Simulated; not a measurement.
An input:

```yaml
crystal:
  lattice:
    - [-1.5460971324, 1.5450239683, 1.2011267594]
    - [1.5450239683, -1.5460971324, 1.2011267594]
    - [2.8747467987, 2.8747467987, -1.2030922615]
  atoms:
    - { symbol: Mn, position: [0.9998791685, 0.0001208315, 1.0], spin: 1.472 }
    - { symbol: Mn, position: [0.7501208315, 0.2498791685, 0.5], spin: 1.472 }
hamiltonian:
  xc: r2scan
  pseudopotentials:
    kind: paw
    paw:
      Mn: "pseudopotentials/Mn.paw"
basis:
  ecutwfc: 500
  fft_grid_basis: typed
kpoints:
  mp_grid: { grid: [17, 17, 9], shift: [0, 0, 0] }
magnetization:
  spin_polarized: true
scf:
  occupations: { method: fermi_dirac, width: 0.05 }
  lower_state_search: "off"
output:
  stress: true
```

and its output:

```
Engine: dft, x86_64-unknown-linux-gnu
Pseudopotentials: kind: paw
Pseudopotential: Mn, paw, valence charge 15, recommended cutoff 500 eV (meta_gga) 
Functional definition: r2SCAN
  parameter k0 = 0.174
  parameter k1 = 0.065
  parameter a1 = 4.9479
  exchange = r2scan_x(k0 = k0, k1 = k1, a1 = a1)
  correlation = r2scan_c
Crystal: 2 atoms, lattice volume = 21.343 Å³
Basis set: ecut = 500 eV, 561 PW (Γ), exchange–correlation on 80×80×128 points (64 copies of the dense FFT grid, shifted against one another)
Bands: 21, of which v1, the nominal top of the filled ones, is band 15 counted from 1 (14 counted from 0)
Symmetry: 4 space group operations
Space group: C2/c (ITA 15), of the structure as read, at distance tolerance 2.8e-5 Å
Magnetic group: BNS 15.85 (UNI 92), of the structure as read, at distance tolerance 2.8e-5 Å
k-points: 693 of 2601
Non-local potential: Mn, projectors of the file, l = 0: 3, l = 1: 2, l = 2: 3, l = 3: 1
PAW form: soft (Blöchl's): semilocal exchange-correlation on the pseudo side does not see the compensation charge
PAW frozen core: Mn, regenerated for the run's functional (the file was generated under x = pbe(κ = 0.804, μ = 0.2195149727645171), c = pbe(β = 0.06672455060314922))
PAW one-centre angular grid: Mn, 590 points (default); XC on 160 Gauss nodes
Initial density: superposition of atomic densities (chi_scale 0.1, normalization cell)
Starting moments: Σ|m| = 2.944 μB on 2 of 2 sites
Initial wavefunctions: pseudopotential atomic-orbital guess
Functional: x = r2scan, c = r2scan; τ floored in thin density (d = 2e-4 eV/Å³)
SCF iter   1: F=-7805.541302 eV  HF=-7807.009246 eV  |F-HF|=1.47e0  |Δ(HF+E_count)|=         —  Δρ=8.37e-2 (↑8.37e-2 ↓4.57e-2)  dr2=2.19e0  dr2_τ=2.83e-2  dr2_m=1.61e-1  M=2.313 μB ∫|m|=2.320 μB  β_m=0.30  ethr=3.10e-3  ⟨swp⟩=3.5  Hψ=110261  notcnv=0
SCF iter   2: F=-7806.671994 eV  HF=-7806.759351 eV  |F-HF|=8.74e-2  |Δ(HF+E_count)|=   2.50e-1  Δρ=3.10e-2 (↑3.10e-2 ↓2.59e-2)  dr2=3.88e-1  dr2_τ=1.17e-2  dr2_m=3.92e-2  M=2.423 μB ∫|m|=2.443 μB  β_m=0.30  ethr=3.10e-3  ⟨swp⟩=2.9  Hψ=64722  notcnv=0  defer=653  κ⁻¹=1.0e0(r=1)
SCF iter   3: F=-7806.878965 eV  HF=-7806.782016 eV  |F-HF|=9.69e-2  |Δ(HF+E_count)|=   2.27e-2  Δρ=1.54e-2 (↑9.66e-3 ↓1.54e-2)  dr2=2.31e-2  dr2_τ=1.54e-3  dr2_m=2.02e-2  M=2.492 μB ∫|m|=2.530 μB  β_m=0.30  ethr=1.29e-3  ⟨swp⟩=2.3  Hψ=52989  notcnv=0  defer=653  κ⁻¹=2.4e-3(r=2)
SCF iter   4: F=-7806.904273 eV  HF=-7806.853700 eV  |F-HF|=5.06e-2  |Δ(HF+E_count)|=   7.17e-2  Δρ=1.36e-2 (↑1.36e-2 ↓8.60e-3)  dr2=1.78e-2  dr2_τ=3.35e-4  dr2_m=1.89e-2  M=2.528 μB ∫|m|=2.581 μB  β_m=1.00  ethr=7.71e-5  ⟨swp⟩=2.8  Hψ=68652  notcnv=0  defer=653  κ⁻¹=4.5e-5(r=3)
SCF iter   5: F=-7806.936918 eV  HF=-7806.893947 eV  |F-HF|=4.30e-2  |Δ(HF+E_count)|=   4.02e-2  Δρ=7.84e-3 (↑7.84e-3 ↓4.13e-3)  dr2=2.07e-3  dr2_τ=1.48e-4  dr2_m=6.67e-3  M=2.555 μB ∫|m|=2.656 μB  β_m=1.00  ethr=5.92e-5  ⟨swp⟩=2.0  Hψ=65832  notcnv=0  defer=653  κ⁻¹=3.9e-5(r=4)
SCF iter   6: F=-7806.946907 eV  HF=-7806.907773 eV  |F-HF|=3.91e-2  |Δ(HF+E_count)|=   1.38e-2  Δρ=6.01e-3 (↑6.01e-3 ↓2.20e-3)  dr2=2.49e-3  dr2_τ=5.89e-5  dr2_m=2.54e-3  M=2.588 μB ∫|m|=2.706 μB  β_m=1.00  ethr=6.92e-6  ⟨swp⟩=2.0  Hψ=65344  notcnv=0  defer=674  κ⁻¹=5.9e-7(r=5)
SCF iter   7: F=-7806.951556 eV  HF=-7806.922985 eV  |F-HF|=2.86e-2  |Δ(HF+E_count)|=   1.52e-2  Δρ=6.20e-3 (↑6.20e-3 ↓2.27e-3)  dr2=4.87e-3  dr2_τ=7.16e-5  dr2_m=1.47e-3  M=2.617 μB ∫|m|=2.743 μB  β_m=1.00  ethr=6.92e-6  ⟨swp⟩=2.2  Hψ=54085  notcnv=0  defer=674  κ⁻¹=2.8e-7(r=6)
SCF iter   8: F=-7806.953777 eV  HF=-7806.935835 eV  |F-HF|=1.79e-2  |Δ(HF+E_count)|=   1.29e-2  Δρ=6.88e-3 (↑6.88e-3 ↓3.34e-3)  dr2=7.93e-3  dr2_τ=1.19e-4  dr2_m=1.04e-3  M=2.642 μB ∫|m|=2.771 μB  β_m=1.00  ethr=6.92e-6  ⟨swp⟩=2.2  Hψ=48320  notcnv=0  defer=674  κ⁻¹=2.3e-7(r=7)
SCF iter   9: F=-7806.957448 eV  HF=-7806.942622 eV  |F-HF|=1.48e-2  |Δ(HF+E_count)|=   6.79e-3  Δρ=2.40e-3 (↑2.40e-3 ↓8.02e-4)  dr2=6.39e-4  dr2_τ=2.04e-5  dr2_m=3.39e-4  M=2.656 μB ∫|m|=2.789 μB  β_m=1.20  ethr=6.92e-6  ⟨swp⟩=2.9  Hψ=62217  notcnv=0  defer=676
Mixer restart at iter 9: flushing history
spin-set hold released at iteration 9 (site moments contracting): the magnetisation degrees of freedom join the quasi-Newton model from the next iteration; the mixer history was flushed
SCF iter  10: F=-7806.959301 eV  HF=-7806.948429 eV  |F-HF|=1.09e-2  |Δ(HF+E_count)|=   5.81e-3  Δρ=9.89e-4 (↑9.89e-4 ↓7.87e-4)  dr2=6.65e-5  dr2_τ=5.18e-6  dr2_m=7.98e-5  M=2.668 μB ∫|m|=2.803 μB  β_m=1.20  ethr=2.13e-6  ⟨swp⟩=2.2  Hψ=60951  notcnv=0  defer=676  κ⁻¹=1.0e0(r=1)
SCF iter  11: F=-7806.960268 eV  HF=-7806.953670 eV  |F-HF|=6.60e-3  |Δ(HF+E_count)|=   5.24e-3  Δρ=9.38e-4 (↑9.38e-4 ↓8.07e-4)  dr2=4.21e-5  dr2_τ=2.67e-6  dr2_m=9.75e-5  M=2.679 μB ∫|m|=2.817 μB  β_m=1.20  ethr=2.22e-7  ⟨swp⟩=2.1  Hψ=50290  notcnv=0  defer=676  κ⁻¹=1.5e-2(r=2)
SCF iter  12: F=-7806.960972 eV  HF=-7806.957154 eV  |F-HF|=3.82e-3  |Δ(HF+E_count)|=   3.48e-3  Δρ=7.18e-4 (↑7.18e-4 ↓6.07e-4)  dr2=2.49e-5  dr2_τ=1.57e-6  dr2_m=5.34e-5  M=2.691 μB ∫|m|=2.830 μB  β_m=1.20  ethr=1.40e-7  ⟨swp⟩=2.2  Hψ=50627  notcnv=0  defer=676  κ⁻¹=1.2e-2(r=3)
SCF iter  13: F=-7806.961926 eV  HF=-7806.961773 eV  |F-HF|=1.53e-4  |Δ(HF+E_count)|=   4.62e-3  Δρ=2.33e-4 (↑2.33e-4 ↓1.81e-4)  dr2=4.38e-6  dr2_τ=1.91e-7  dr2_m=3.57e-6  M=2.720 μB ∫|m|=2.864 μB  β_m=1.20  ethr=8.30e-8  ⟨swp⟩=3.0  Hψ=69101  notcnv=0  defer=676  κ⁻¹=2.2e-4(r=4)
Error: SIGTERM received: cancelled by the caller after 13 completed SCF iterations
```

The calculation hadn't finished when its time ran out.

The r2SCAN equation of state behind this (2 atoms in its input) was stopped at its time limit after 1.8 min of wall time on one thread of Intel Xeon Platinum 8259CL (Skylake/Cascade Lake). The command was `dft run input.yaml --threads 1 --pin off --max-ram 3584MiB --backend cpu --events-out ev --progress --plain --runs-dir out`. The host was shared with other jobs. The program was a development build.
